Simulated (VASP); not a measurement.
Crystal: AlP.

```
Al P
1.0
     3.55923    0.00000    0.00000
     0.00000    3.55923    0.00000
     0.00000    0.00000    3.55923
Al P
1 1
Direct
  0.50000 0.50000 0.50000
  0.00000 0.00000 0.00000
```

The cell was built by a generator and needn't be a form met in nature.

- Program: VASP 6.6.1
- Task: relaxation of cell and atoms
- Functional: optB88-vdW
- Potentials or basis: VASP PAW PBE potentials, release 64 (Al, P)
- Cutoff: 600 eV
- k mesh: 8 × 8 × 8
- Occupations: fermi-dirac, width 0.05 eV
- Spin: no spin polarisation

At the start: pressure -12.8 GPa; volume 22.54 Å³/atom.

Problem. Where does the relaxation end?

Solution. Over 5 steps the energy falls by 396.1 meV/atom and the volume is 15.58 Å³/atom (-30.9 %); space group Pm-3m (No. 221, to 0.05 Å).

Step by step:
```
step  energy change (eV)  largest force (eV/Å)  pressure (GPa)  volume (Å³)
   1              0.0000                0.0000          -12.77        45.09
   2             -0.7190                0.0000           -6.53        34.35
   3             -0.7921                0.0000           -0.36        31.27
   4             -0.7922                0.0000            0.30        31.02
   5             -0.7922                0.0000           -0.09        31.16
```

Final structure:
```cif
data_structure
_symmetry_space_group_name_H-M 'P 1'
_symmetry_Int_Tables_number 1
_cell_length_a 3.1468
_cell_length_b 3.1468
_cell_length_c 3.1468
_cell_angle_alpha 90.000
_cell_angle_beta 90.000
_cell_angle_gamma 90.000
_cell_volume 31.16
loop_
_atom_site_label
_atom_site_type_symbol
_atom_site_fract_x
_atom_site_fract_y
_atom_site_fract_z
_atom_site_occupancy
Al1 Al 0.50000 0.50000 0.50000 1
P1 P 0.00000 0.00000 0.00000 1
```

Caveat: the volume moved by over 15 % at a fixed basis, so the end points are rough; the PAW data sets were made with another functional, which shifts forces and pressure a little.

The optB88-vdW cell relaxation behind this (2 atoms in its input) took 84 s of wall time on one MPI rank of Intel Xeon 6975P-C (Granite Rapids). Command: `mpirun -np 1 vasp_std > vasp.out`. The host was shared, so the time is rough.
